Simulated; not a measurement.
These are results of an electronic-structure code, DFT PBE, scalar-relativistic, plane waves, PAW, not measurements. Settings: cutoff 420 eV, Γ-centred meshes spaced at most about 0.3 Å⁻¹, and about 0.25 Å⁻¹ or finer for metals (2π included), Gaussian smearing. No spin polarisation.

Temperature and zero-point effects are left out.

Question: Order these relaxed structures of Nb3Sn2S2 by energy, lowest first, with the energy over the lowest of them.
A.

Space group R-3m:H (No. 166). a = 5.882 Å, b = 5.882 Å, c = 14.728 Å, α = 90.00°, β = 90.00°, γ = 120.00°
| atom | site | symmetry | x | y | z |
| --- | --- | --- | --- | --- | --- |
| Nb | 9d | .2/m | 0.3333 | 0.1667 | 0.1667 |
| Sn | 3b | -3m | 0.3333 | 0.6667 | 0.1667 |
| Sn | 3a | -3m | 0.0000 | 0.0000 | 0.0000 |
| S | 6c | 3m | 0.6667 | 0.3333 | 0.0446 |

B.

Space group P-3m1 (No. 164). a = 3.205 Å, b = 3.205 Å, c = 15.995 Å, α = 90.00°, β = 90.00°, γ = 120.00°
```tsv
atom	site	symmetry	x	y	z
Nb	2d	3m.	0.6667	0.3333	0.2977
Nb	1a	-3m.	0.0000	0.0000	0.0000
Sn	2d	3m.	0.3333	0.6667	0.1482
S	2d	3m.	0.3333	0.6667	0.3967
```

C.

Space group I4/mmm (No. 139). a = 3.117 Å, b = 3.117 Å, c = 29.421 Å, α = 90.00°, β = 90.00°, γ = 90.00°
| atom | site | symmetry | x | y | z |
| --- | --- | --- | --- | --- | --- |
| Nb | 4e | 4mm | 0.0000 | 0.0000 | 0.1455 |
| Nb | 2a | 4/mmm | 0.0000 | 0.0000 | 0.0000 |
| Sn | 4e | 4mm | 0.5000 | 0.5000 | 0.0720 |
| S | 4e | 4mm | 0.5000 | 0.5000 | 0.1883 |

D.

Space group Cmmm (No. 65). a = 3.366 Å, b = 26.230 Å, c = 3.315 Å, α = 90.00°, β = 90.00°, γ = 90.00°
| atom | site | symmetry | x | y | z |
| --- | --- | --- | --- | --- | --- |
| Nb | 4j | m2m | 0.5000 | 0.0641 | 0.5000 |
| Nb | 2a | mmm | 0.0000 | 0.0000 | 0.0000 |
| Sn | 4j | m2m | 0.5000 | 0.2000 | 0.5000 |
| S | 4i | m2m | 0.0000 | 0.0997 | 0.0000 |

Answer: D (0 meV/atom), A (39 meV/atom), B (79 meV/atom), C (125 meV/atom). Counting Nb or Sn atoms around S (for each partner element, those within 1.25 times its shortest distance or 1.15 times the sum of covalent radii, where it is the nearest in units of that sum or under 1.3; a plus sign parts groups by distance over the sum of covalent radii): D has S 5; A has S 3+7; B has S 3; C has S 4. All come from invented guesses.

In Cmmm, R-3m, P-3m1, I4/mmm an odd number of electrons in the primitive cell allows no gap without spin; a larger cell or a magnetic state could open one. A magnetic state wasn't ruled out in cells without spin, among them Cmmm, R-3m, P-3m1, I4/mmm. Cells relaxed within their symmetry can be saddle points. Some candidate types were left out of the draw beforehand, so a known form may be missing.
